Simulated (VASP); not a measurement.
Wanted: the native input for a VASP 6.6.1 run.

```yaml
Task: single point
Functional: PBE
Dispersion: D3(BJ)
Potentials_or_basis: VASP PAW PBE potentials, release 64 (Ca_sv, F)
Cutoff: 520 eV
k_mesh: 6 × 6 × 4
Occupations: gaussian, width 0.1 eV
Spin: no spin polarisation
Dipole_correction: no
Further_INCAR_settings: ALGO = Normal; EDIFF = 1e-06; NBANDS = 19
```

The structure of CaF2 lies in POSCAR:

```
CaF2
1.0
    3.3135000000      0.0000000000      0.0000000000
   -1.6567500000      2.8695751800      0.0000000000
    0.0000000000      0.0000000000      4.9657120900
Ca F
1 2
Direct
    0.0000000000      0.0000000000      0.0000000000
    0.3333333300      0.6666666700      0.7251507900
    0.6666666700      0.3333333300      0.2748492100
```

The cell was built by a generator and needn't be a form met in nature.

The input as run:

INCAR

```
ALGO = Normal
EDIFF = 1E-6
ENCUT = 520
GGA = PE
ISIF = 2
ISMEAR = 0
IVDW = 12
LASPH = True
LCHARG = False
LREAL = False
LWAVE = False
NBANDS = 19
NELM = 100
PREC = Accurate
SIGMA = 0.1
```

KPOINTS

```
k-points
0
Gamma
  6 6 4
```

Potentials or basis: VASP PAW PBE potentials, release 64 (Ca_sv, F).

Launch:

```sh
$ cat potpaw_PBE.64/Ca_sv/POTCAR potpaw_PBE.64/F/POTCAR > POTCAR
$ mpirun -np 1 vasp_std > vasp.out
```

It gave:

* Pressure: -3.1 GPa
* Largest force: 1.961 eV/Å
* Band gap on the k mesh: 6.33 eV, direct
* Dispersion energy per atom: -0.132 eV

Caveat: forces of over 1 eV/Å show positions far from the minimum, so gaps and moduli don't describe the material at rest.

It took 14 s on 1 thread of Intel(R) Xeon(R) Platinum 8488C (Sapphire Rapids), on a shared host, peak memory 0.19 GiB.
